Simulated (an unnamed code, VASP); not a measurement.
Fe2O3: VASP beside the unnamed code

```
Fe O
1.0
     5.03800    0.00000    0.00000
    -2.51900    4.36304    0.00000
     0.00000    0.00000   25.57628
Fe O
8 12
Direct
  0.66667 0.33333 0.33234
  0.33333 0.66667 0.39843
  0.00000 0.00000 0.42208
  0.66667 0.33333 0.49091
  0.33333 0.66667 0.51352
  0.00000 0.00000 0.58814
  0.66667 0.33333 0.60338
  0.33333 0.66667 0.65356
  0.30590 0.00000 0.36538
  0.69410 0.69410 0.36538
  0.00000 0.30590 0.36538
  0.64042 0.97348 0.45650
  0.33305 0.35958 0.45650
  0.02652 0.66695 0.45650
  0.97686 0.33199 0.54881
  0.66801 0.64487 0.54881
  0.35513 0.02314 0.54881
  0.98836 0.68062 0.64021
  0.31938 0.30774 0.64021
  0.69226 0.01164 0.64021
```

Alike in both runs: functional PBE; k mesh 4 × 4 × 1; occupations gaussian, width 0.02 eV; collinear spin; Hubbard terms Fe d U = 4.0 eV.

The unnamed code relaxed the structure, and its values are those at the end. VASP's run is a single point on that final structure, the one shown.

```csv
,VASP,unnamed code
version,VASP 6.6.1,unnamed code
potentials or method,"VASP PAW PBE potentials, release 64 (Fe, O)","scalar-relativistic, plane waves, PAW"
plane-wave cutoff (eV),520,420
valence electrons in the cell,136,200
```

|  | VASP | unnamed code | unnamed code less VASP |
| --- | --- | --- | --- |
| gap on the k mesh at the Fermi level (eV) | 0.95 | 0.92 | -0.035 |
| least direct gap on the mesh (eV) | 1.08 | 1.12 | +0.043 |
| rms of the force components (eV/Å) | 0.704 | 0.690 | -0.0144 |
| net moment per atom (μB) | 0.00 | 0.00 | 0.000 |
| size of the moment on the site where the two differ most (μB) | 3.99 | 3.44 | -0.550 |

Site moments also hang on the region over which each program counts them. The programs project onto different local orbitals, so the same U acts differently. The two sets of potentials don't hold the same shells in valence. The unnamed code warned: «end_state_compared».

The state reached can hang on the start; a lower one may exist.

Run times:

|  | VASP | unnamed code |
| --- | --- | --- |
| wall time | not given | 117 s |
| run on | 1 core | 8 threads |
| processor | AMD EPYC 9R45 (Zen 5) | Arm Neoverse V1 |
| launch command | `mpirun -np 1 vasp_std > vasp.out` | `dft run input.yaml --threads 8 --pin off --max-ram 16384MiB --backend cpu --events-out ev --progress --plain --runs-dir out` |

Each run was timed once on a host shared with other jobs, which can slow it. The unnamed code's time covers its whole relaxation, of 8 steps. The unnamed code was a development build. These times show the scale of the cost.
